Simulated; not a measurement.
LuSe, relaxed from a PbO-type start to space group Pm-3m (read at 0.02 Å)

The computed numbers are results of PBE, scalar-relativistic (no spin polarisation) in a plane-wave PAW code at 420 eV, 8×8×10 k-mesh, Gaussian smearing of 0.05 eV. The datasets are the program's generated set soft_2.

```yaml
crystal:
  lattice:
    - [4.93437, 0.00000, 0.00000]
    - [0.00000, 4.93437, 0.00000]
    - [0.00000, 0.00000, 3.48808]
  atoms:
    - { symbol: Lu, position: [0.50000, 0.00000, 0.49998] }
    - { symbol: Lu, position: [0.00000, 0.50000, 0.50002] }
    - { symbol: Se, position: [0.00000, 0.00000, 0.00000] }
    - { symbol: Se, position: [0.50000, 0.50000, 0.00000] }
```

The start was a prototype's sites filled with these elements. The Crystallography Open Database lists the compound in space group Fm-3m (rock salt), so this is a trial structure.

The geometry was relaxed with PBE and stays fixed; the gap of the first row includes a band path, the others are on their meshes. A negative pressure means that the level wants a smaller cell.

```tsv
level	k-mesh	gap (eV)	P (GPa)	f electrons (Löwdin)	rough cost (core-min)
PBE	8×8×10	metal	0.0	13.99	–
PBE with spin–orbit coupling	8×8×10	metal	-0.2	13.99	7
PBEsol	8×8×10	metal	-4.1	13.99	0.5
LDA	8×8×10	metal	-6.9	13.99	0.6
```

(1) What do the gap and the pressure become under r²SCAN (8×8×10, 500 eV)?

Answer:

(1) Gap zero (metallic), pressure -1.6 GPa; cost of the order of 80 core-seconds.

**Reading the ladder.**

To first order a pressure P at this geometry moves the equilibrium volume by ΔV/V ≈ P/B0, with B0 = 81 GPa from PBE's equation of state: r²SCAN −1.56/80.8 = −1.9 %, about 20.8 Å³/atom; PBEsol −4.13/80.8 = −5.1 %, about 20.1 Å³/atom; LDA −6.95/80.8 = −8.6 %, about 19.4 Å³/atom (from 21.23). These are estimates, not relaxations, and those over 6 % overshoot where the cell shrinks, since it stiffens.

The pressures rise from LDA over PBEsol to PBE. The gradient terms favour an uneven density and so weaken the binding; PBEsol's are smaller than PBE's, and LDA has none.

Pressures are a third of the stress tensor's trace; costs are rough, on shared cores (Arm Neoverse V1).
